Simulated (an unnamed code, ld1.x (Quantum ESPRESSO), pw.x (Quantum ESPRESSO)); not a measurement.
## Equation-of-state test of one PAW potential (nickel (Ni))

nickel (Ni), PAW, made with ld1.x (Quantum ESPRESSO) 7.5 (PBEsol, scalar-relativistic). Core [Ar], reference 3d8 4s0 4p0 (charge +2). Waves: 4s (bound, empty): rcut 1.70, rcutus 2.15 bohr; 4s channel at 0.55 Ry: rcut 1.70, rcutus 2.15 bohr; 4p (bound, empty): rcut 1.90, rcutus 2.35 bohr; 4p channel at 3.25 Ry: rcut 1.90, rcutus 2.35 bohr; 3d (bound): rcut 1.05, rcutus 1.45 bohr; 3d channel at -1.5 Ry: rcut 1.05, rcutus 1.45 bohr; 4f channel at -0.15 Ry: rcut 2.15, rcutus 2.40 bohr; 4f channel at 1.55 Ry: rcut 2.15, rcutus 2.40 bohr. Local part: all-electron potential smoothed inside 1.95 bohr (lloc = -1). Core correction: none. Augmentation charge: BESSEL, radius 0.85 bohr.

Crystal test: bcc Ni in pw.x 7.5, no spin, 17³ k-points, Fermi–Dirac smearing 0.01 Ry, cutoffs 110/880 Ry. The lattice is a test structure that the element need not adopt, and mesh and smearing are coarse. Spin polarisation and strong correlation are left out, which matters for this element.

pw.x input:

```
&control
  calculation='scf', prefix='x', pseudo_dir='./', outdir='./tmp', tstress=.true., disk_io='none'
/
&system
  ibrav=0, nat=1, ntyp=1, ecutwfc=110, ecutrho=880, nbnd=12,
  occupations='smearing', smearing='fd', degauss=0.01
/
&electrons
  conv_thr=1e-09, mixing_beta=0.4, electron_maxstep=70
/
ATOMIC_SPECIES
Ni 1.0 Ni.UPF
CELL_PARAMETERS angstrom
  -1.37792765 1.37792765 1.37792765
  1.37792765 -1.37792765 1.37792765
  1.37792765 1.37792765 -1.37792765
ATOMIC_POSITIONS crystal
Ni 0.0000 0.0000 0.0000
K_POINTS automatic
17 17 17 0 0 0
```

```bash
pw.x < Ni.scf.in > Ni.scf.out
```

Problem. How does the run end?

Solution. It converges; the pressure is -7.26 GPa against -0.55 GPa from all-electron LAPW. The largest radius (2.40 bohr) exceeds half the bond length (2.25 bohr), so the spheres overlap, which is one possible source of error among others. This is a poor potential for the solid. Atomic configuration tests: 1 of 7 tests not solved or not reliable. The log shows:

```
     Exchange-correlation= SLA  PW   PSX  PSC
     number of k points=   165  Fermi-Dirac smearing, width (Ry)=  0.0100
     iteration #  1     ecut=   110.00 Ry     beta= 0.40
     total energy              =    -174.36742908 Ry
     estimated scf accuracy    <      44.53523191 Ry
     iteration #  2     ecut=   110.00 Ry     beta= 0.40
     total energy              =    -182.12324148 Ry
     estimated scf accuracy    <       8.35809667 Ry
     iteration #  3     ecut=   110.00 Ry     beta= 0.40
     total energy              =    -183.08303591 Ry
     estimated scf accuracy    <       0.01487987 Ry
     iteration #  4     ecut=   110.00 Ry     beta= 0.40
     total energy              =    -183.16940550 Ry
     estimated scf accuracy    <       0.05685051 Ry
     [... 7 iterations left out ...]
     iteration # 12     ecut=   110.00 Ry     beta= 0.40
     total energy              =    -183.20028927 Ry
     estimated scf accuracy    <       0.00000004 Ry
     iteration # 13     ecut=   110.00 Ry     beta= 0.40
     total energy              =    -183.20028929 Ry
     estimated scf accuracy    <          8.3E-09 Ry
     iteration # 14     ecut=   110.00 Ry     beta= 0.40
     total energy              =    -183.20028930 Ry
     estimated scf accuracy    <          1.1E-09 Ry
     iteration # 15     ecut=   110.00 Ry     beta= 0.40
     the Fermi energy is    13.7141 ev
!    total energy              =    -183.20028930 Ry
     estimated scf accuracy    <          1.7E-10 Ry
     smearing contrib. (-TS)   =      -0.00888644 Ry
     The total energy is F=E-TS. E is the sum of the following terms:
     one-electron contribution =      -8.73479642 Ry
     hartree contribution      =      24.77286498 Ry
     xc contribution           =     -14.21469698 Ry
     ewald contribution        =     -69.88028024 Ry
     one-center paw contrib.   =    -115.13449420 Ry
     convergence has been achieved in  15 iterations
          total   stress  (Ry/bohr**3)                   (kbar)     P=      -72.57
     Message from routine punch:
     Nothing written, as per user request (disk_io='none')
```

One of the runs behind this took 1.8 s (wall time) on one thread of Arm Neoverse V2. The host was shared with other jobs, which can slow a run.
